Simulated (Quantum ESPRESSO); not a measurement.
Set up this calculation in Quantum ESPRESSO 7.5, as the native input.

```
Task                : single point
Functional          : PBE
Potentials or basis : SSSP 1.3 efficiency PBE
Cutoff              : 748 eV
Density cutoff      : 5987 eV
k mesh              : 8 × 8 × 8
Occupations         : fermi-dirac, width 0.05 eV
Spin                : no spin polarisation
Mixing beta         : 0.5
Most SCF iterations : 120
SCF threshold       : 4e-10 Ry
```

Crystal: TiTe.

```xyz
2
Lattice="0.0000 3.0501 3.0501 3.0501 0.0000 3.0501 3.0501 3.0501 0.0000" Properties=species:S:1:pos:R:3 pbc="T T T"
Ti    3.0501    3.0501    3.0501
Te    0.0000    0.0000    0.0000
```

The cell comes from a database or a generator and needn't be the stable form of this composition.

The input as run:

pw.in

```
&CONTROL
  calculation = 'scf'
  prefix = 'pwscf'
  outdir = './tmp'
  pseudo_dir = './pseudo'
  tprnfor = .true.
  tstress = .true.
  disk_io = 'nowf'
/
&SYSTEM
  ibrav = 0
  nat = 2
  ntyp = 2
  ecutwfc = 55
  ecutrho = 440
  nbnd = 15
  occupations = 'smearing'
  smearing = 'fd'
  degauss = 0.00367493
/
&ELECTRONS
  conv_thr = 4d-10
  electron_maxstep = 120
  mixing_beta = 0.5
/
ATOMIC_SPECIES
Ti    47.8670 ti_pbe_v1.4.uspp.F.UPF
Te   127.6000 Te_pbe_v1.uspp.F.UPF
CELL_PARAMETERS angstrom
   0.0000000000    3.0500668100    3.0500668100
   3.0500668100    0.0000000000    3.0500668100
   3.0500668100    3.0500668100    0.0000000000
ATOMIC_POSITIONS crystal
Ti     0.5000000000    0.5000000000    0.5000000000
Te     0.0000000000    0.0000000000    0.0000000000
K_POINTS automatic
8 8 8 0 0 0
```

Potentials or basis: SSSP 1.3 efficiency PBE.

The run is started by

```bash
$ OMP_NUM_THREADS=1 pw.x -in pw.in > pw.out
```

Results of the run:

- Pressure: -10.7 GPa
- Band gap on the k mesh: none (metal or under the smearing width)

It took 32 s on 1 thread of Arm Neoverse V1, with other jobs on the host, peak memory 0.25 GiB.
